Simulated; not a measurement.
Method: DFT PBE, scalar-relativistic, plane waves, PAW. Plane waves to 420 eV, an 8×8×4 mesh through Γ for the 8-atom cell and 0.02 eV Gaussian smearing; no spin polarisation.

Formation energies are uncorrected and count from the elements' standard states at the same level.

Q: Suggest a trial structure for a tetragonal semiconductor that holds Y and 2 more elements, with a gap near 2.1 eV, a formation energy near −1.22 eV/atom and about 12 Å³ per atom, in a cell of 8 atoms.

A: YAl3N4, space group P-4m2 (No. 115). Around Y lie 4 N at 2.21 Å; Al on a site of symmetry 2mm has 4 N at 1.94 Å; Al on a site of symmetry -4m2 has 4 N at 1.93 Å; N on its first site has 2 Al at 1.94 Å and 2 Y at 2.21 Å; 1 more site not described.

```yaml
crystal:
  lattice:
    - [3.26809, 0.00000, 0.00000]
    - [0.00000, 3.26809, 0.00000]
    - [0.00000, 0.00000, 9.24102]
  atoms:
    - { symbol: Y, position: [0.50000, 0.50000, 0.00000] }
    - { symbol: Al, position: [0.00000, 0.00000, 0.72439] }
    - { symbol: Al, position: [0.00000, 0.00000, 0.27561] }
    - { symbol: Al, position: [0.50000, 0.50000, 0.50000] }
    - { symbol: N, position: [0.50000, 0.00000, 0.83835] }
    - { symbol: N, position: [0.00000, 0.50000, 0.16165] }
    - { symbol: N, position: [0.50000, 0.00000, 0.38830] }
    - { symbol: N, position: [0.00000, 0.50000, 0.61170] }
```

The volume per atom is 12.34 Å³ and the density is 3.80 g/cm³. The energy over the elements is −1.222 eV/atom and the gap on the 8×8×4 mesh of the 8-atom cell is 2.08 eV.

It was reached by relaxing an invented guess, and it needn't be the stable form of this composition. Other answers may fit too; this one was computed.

Kohn–Sham gaps at this level usually fall short of measured ones. Symmetry constrained the relaxation, so the result can be a saddle point.

Wall times with 8 atoms in the input, where recorded: PBE single point, 2.2 s; PBE cell relaxation (2 runs), 15 to 19 s each. They ran on one thread of AMD EPYC 9R45 (Zen 5). Launch command: `dft run input.yaml --threads 1 --pin off --max-ram 2560MiB --backend cpu --events-out ev --progress --plain --runs-dir out`. This isn't a like-for-like benchmark. The hosts were shared with other jobs. The program was a development build.
